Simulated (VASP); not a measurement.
Wanted: the native input for a VASP 6.6.1 run.

* Task: band structure
* Functional: PBEsol
* Potentials or basis: VASP PAW PBE potentials, release 64 (In_d, Sb, As)
* Cutoff: 520 eV
* k mesh: 5 × 5 × 4
* Occupations: gaussian, width 0.02 eV
* Spin: no spin polarisation
* Further INCAR settings: ALGO = Fast; EDIFF = 1e-06; NBANDS = 86

The structure of In2SbAs lies in POSCAR:

```
In2SbAs
1.0
   -3.1850861800     -6.3701723700     -3.1850861800
   -6.3701723700      3.1850861800      3.1850861800
    0.0000000000      6.3701723700     -6.3701723700
In Sb As
8 4 4
Direct
    0.6250000000      0.4375000000      0.6562500000
    0.1250000000      0.1875000000      0.7812500000
    0.6250000000      0.4375000000      0.1562500000
    0.1250000000      0.1875000000      0.2812500000
    0.6250000000      0.9375000000      0.9062500000
    0.6250000000      0.9375000000      0.4062500000
    0.1250000000      0.6875000000      0.5312500000
    0.1250000000      0.6875000000      0.0312500000
    0.5000000000      0.2500000000      0.8750000000
    0.5000000000      0.2500000000      0.3750000000
    0.0000000000      0.0000000000      0.5000000000
    0.0000000000      0.0000000000      0.0000000000
    0.5000000000      0.7500000000      0.6250000000
    0.0000000000      0.5000000000      0.7500000000
    0.5000000000      0.7500000000      0.1250000000
    0.0000000000      0.5000000000      0.2500000000
```

The cell comes from a database or a generator and needn't be the stable form of this composition.

The input as run:

INCAR

```
ALGO = Fast ; EDIFF = 1E-6
ENCUT = 520 ; GGA = PS
ISIF = 2 ; ISMEAR = 0
KPAR = 8 ; LASPH = True
LCHARG = False ; LREAL = False
LWAVE = False ; NBANDS = 86
NELM = 100 ; PREC = Accurate
SIGMA = 0.02
```

KPOINTS

```
k-points
0
Gamma
  5 5 4
```

KPOINTS_OPT

```
path XGY,LGZ,NGM,RG
15
line-mode
reciprocal
 0.0000000000  0.0000000000 -0.5000000000  X
 0.0000000000  0.0000000000  0.0000000000  G

 0.0000000000  0.0000000000  0.0000000000  G
 0.0000000000  0.5000000000  0.0000000000  Y

 0.0000000000  0.5000000000 -0.5000000000  L
 0.0000000000  0.0000000000  0.0000000000  G

 0.0000000000  0.0000000000  0.0000000000  G
 0.5000000000 -0.5000000000  0.0000000000  Z

 0.5000000000 -0.5000000000 -0.5000000000  N
 0.0000000000  0.0000000000  0.0000000000  G

 0.0000000000  0.0000000000  0.0000000000  G
 0.5000000000  0.0000000000  0.0000000000  M

 0.5000000000  0.0000000000 -0.5000000000  R
 0.0000000000  0.0000000000  0.0000000000  G
```

Potentials or basis: VASP PAW PBE potentials, release 64 (In_d, Sb, As).

Run with:

```console
$ cat potpaw_PBE.64/In_d/POTCAR potpaw_PBE.64/Sb/POTCAR potpaw_PBE.64/As/POTCAR > POTCAR
$ mpirun -np 8 vasp_std > vasp.out
```

Results of the run:

```yaml
Pressure: -1.0 GPa
Largest_force: 1.027 eV/Å
Band_gap_along_the_path: none (metal or under the smearing width)
```

Caveat: the PAW data sets were made with another functional, which shifts forces and pressure a little; spin-orbit coupling is left out, which moves the levels of the heavy elements.

It took 13 min on 8 MPI ranks on AMD EPYC 9R45 96-Core Processor (Zen 5), on a shared host, peak memory 2.5 GiB a rank.
